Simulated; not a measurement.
## Structure search for Na3Ti2O

Method: DFT PBE, scalar-relativistic, plane waves, PAW. Settings: cutoff 420 eV, Γ-centred meshes spaced at most about 0.3 Å⁻¹, and about 0.25 Å⁻¹ or finer for metals (2π included), Gaussian smearing. Spin is collinear in cells that carry moments; the others ran without spin or lost their moments.

Formation energies are uncorrected and refer to the elements' standard structures at the same level (O₂ as a molecule).

These are static total energies at zero pressure. Only the structures computed here compete, so a lower one can exist. The magnetic state reached may not be the lowest.

Invented guesses were relaxed alike, and ends that match in structure, energy and magnetic state were merged. ΔE counts from the first row. Coordination counts Na or Ti atoms around O (for each partner element, those within 1.25 times its shortest distance or 1.15 times the sum of covalent radii, where it is the nearest in units of that sum or under 1.3; the shortest distance is added where it is long for a bond). The ends were matched against large subsets of the Crystallography Open Database and the Materials Project, so a missing match doesn't prove that a structure is unreported.

| # | reached from | type and space group | atoms | Å³/atom | coordination | ΔE (meV/atom) | gap on mesh (eV) | moments | in databases |
| --- | --- | --- | --- | --- | --- | --- | --- | --- | --- |
| 1 | random cell | P6/mmm (No. 191) | 6 | 36.9 | O 2 | 0 | 0.00 | none | no match |
| 2 | Al3Ni2Pt type (P4/mmm) | P4/mmm (No. 123) | 6 | 18.9 | O 8 | 56 | 0.00 | parallel, 0.5 μB | no match |
| 3 | SrAg3Pd2 type (P6/mmm) | P6/mmm (No. 191) | 6 | 21.9 | O 6 from 2.9 Å | 750 | 0.00 | parallel, 1.9 μB | no match |
| 4 | random cell | P4/mmm (No. 123) | 6 | 26.9 | O 2 | 1218 | 0.00 | parallel, 2.0 μB | no match |

The lowest: Space group P6/mmm (No. 191), hexagonal, a = 6.685 Å, c = 5.727 Å. Na has 4 Na at 3.34 Å, 4 Ti at 3.50 Å and 4 O at 4.40 Å; Ti has 1 O at 1.83 Å, 1 Ti at 2.07 Å and 6 Na at 3.50 Å; O is surrounded by 2 Ti at 1.83 Å, 2 Ti at 3.90 Å and 12 Na at 4.40 Å. Its energy over the elements is +0.05 eV/atom. The separate elements lie lower, so it is unstable against them. An observed structure of this formula, if there is one, may be missing.

```cif
data_structure
_symmetry_space_group_name_H-M 'P 1'
_symmetry_Int_Tables_number 1
_cell_length_a 6.6849
_cell_length_b 6.6849
_cell_length_c 5.7266
_cell_angle_alpha 90.000
_cell_angle_beta 90.000
_cell_angle_gamma 120.000
_cell_volume 221.62
loop_
_atom_site_label
_atom_site_type_symbol
_atom_site_fract_x
_atom_site_fract_y
_atom_site_fract_z
_atom_site_occupancy
Na1 Na 0.50000 0.00000 0.00000 1
Na2 Na 0.00000 0.50000 0.00000 1
Na3 Na 0.50000 0.50000 0.00000 1
Ti1 Ti 0.00000 0.00000 0.18110 1
Ti2 Ti 0.00000 0.00000 0.81890 1
O1 O 0.00000 0.00000 0.50000 1
```

The second: Space group P4/mmm (No. 123), tetragonal, a = 2.759 Å, c = 14.892 Å. Na on a site of symmetry 4mm has 4 O at 2.34 Å, 1 Na at 2.58 Å and 4 Na at 2.76 Å; Na on a site of symmetry 4/mmm is surrounded by 4 Na at 2.76 Å and 8 Ti at 3.53 Å; Ti is surrounded by 4 Ti at 2.76 Å and 4 Na at 3.53 Å; O is surrounded by 8 Na at 2.34 Å and 4 O at 2.76 Å. Counting Na or Ti atoms around O, the first has O 2 and the second has O 8. Cells relaxed within their symmetry can be saddle points.

```xyz
6
Lattice="2.7588 0.0000 0.0000 0.0000 2.7588 0.0000 0.0000 0.0000 14.8919" Properties=species:S:1:pos:R:3 pbc="T T T"
Na    1.3794    1.3794    1.2917
Na    1.3794    1.3794    7.4459
Na    1.3794    1.3794   13.6002
Ti    0.0000    0.0000    4.5008
Ti    0.0000    0.0000   10.3910
O     0.0000    0.0000    0.0000
```

Some structure types and database cells were kept out of the candidates from the start, so a known form may be missing.
